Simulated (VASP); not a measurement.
# P: kinetic-energy density

P, Cmce (no. 64), 4 atoms in the cell. PBE; PAW potentials P (PBE set).

## Input

INCAR:
```
PREC = Accurate
ENCUT = 520
EDIFF = 1E-7
ISMEAR = 0
SIGMA = 0.02
LREAL = F
LASPH = T
ALGO = Normal
NELM = 100
ISIF = 2
LWAVE = F
LCHARG = T
LTAU = T
```

KPOINTS:
```
k-points
0
Gamma
  7 7 5
```

POSCAR:
```
P
1.0
    1.6477431241     -5.4650377251      0.0000000000
    1.6477431241      5.4650377251      0.0000000000
    0.0000000000      0.0000000000      4.5436355900
P
4
Direct
    0.9041431300      0.0958568700      0.5888151700
    0.0958568700      0.9041431300      0.4111848300
    0.5958568700      0.4041431300      0.0888151700
    0.4041431300      0.5958568700      0.9111848300
```

Commands:
```
cat potpaw_PBE.64/P/POTCAR > POTCAR
mpirun -np 1 vasp_std > vasp.out
```

## Result

- Kinetic energy of the pseudo orbitals (eV): 299.55

VASP 6.6.1 took 28 s on 1 core (Intel Xeon 6975P-C (Granite Rapids)), a shared host.
